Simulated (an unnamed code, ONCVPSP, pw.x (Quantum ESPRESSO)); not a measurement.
## cobalt: does the ONCV potential hold in the solid?

cobalt, optimised norm-conserving Vanderbilt (ONCV), made with ONCVPSP 4.0.1.1 (patched build) (LDA (Perdew-Wang 92), scalar-relativistic). Core [Ne], reference 3s2 3p6 3d7 4s1.75 4p0.25. Waves: 3s+4s: rc 1.10 bohr, ncon 3, nbas 7, qcut 8.8 1/bohr, 2 projectors; 3p+4p: rc 1.68 bohr, ncon 4, nbas 7, qcut 6.7 1/bohr, 2 projectors; 3d: rc 1.10 bohr, ncon 3, nbas 8, qcut 12.4 1/bohr, 2 projectors, debl 3.4 Ha. Local part: polynomial inside 0.90 bohr (lpopt 4, dvloc0 3 Ha). Core correction: none.

Atomic tests: cutoffs needed: 65 Ha and 73 Ha (the cutoffs (Ha) at which the residual kinetic energy of the hardest occupied pseudo-wave falls to 1 and 0.1 mHa per electron); ghost test: no bound ghost flagged; no localised positive-energy state flagged; configuration tests: 1 of 4 tests not solved or not reliable.

Crystal test: bcc Co in pw.x 7.5, no spin, 17³ k-points, Fermi–Dirac smearing 0.01 Ry, cutoffs 170/680 Ry. The reference is all-electron LAPW (unnamed code) with the same functional, mesh and smearing; V0 and B0 come from Birch–Murnaghan fits to the pressures at five volumes. Errors are pseudo minus all-electron; Δ is the rms difference of the E(V) curves that follow from these fits, minima aligned, over ±6 % about the mean V0. Mesh and smearing are coarse, so the numbers serve the comparison and aren't converged zero-temperature values; the lattice is a test structure that the element need not adopt. Spin polarisation and strong correlation are left out, which matters for this element.

All-electron: a0 = 2.700 Å (V0 = 9.84 Å³/atom), B0 = 289.6 GPa.

Task: How far does the potential miss the all-electron equation of state?

Result: mean pressure error (GPa): -0.17; a0 (Å): 2.700; a0 error (%): -0.02; B0 error (%): +0.3; Δ (meV/atom): 0.4. Atomic configuration tests: 1 of 4 tests not solved or not reliable.

| V (Å³/atom) | P all-electron (GPa) | P pseudo (GPa) |
| --- | --- | --- |
| 9.361 | 16.39 | 16.22 |
| 9.608 | 7.45 | 7.28 |
| 9.854 | -0.30 | -0.47 |
| 10.100 | -7.01 | -7.18 |
| 10.347 | -12.83 | -12.99 |

Task: At the middle volume, how do free energy and pressure move when the wave cutoff is lowered (ecutrho kept at four times it)?

Result:

```tsv
cutoff (Ry)	shift of F (meV/atom)	shift of P (GPa)
76	+21781.7	-1038.47
102	+3516.7	-333.42
136	+73.4	-16.56
```

The run at the middle volume (165 k-points, 8 iterations) took about 2.6 min on one core of a shared host (Neoverse-N1, 64 threads, 124 GiB, load 56).
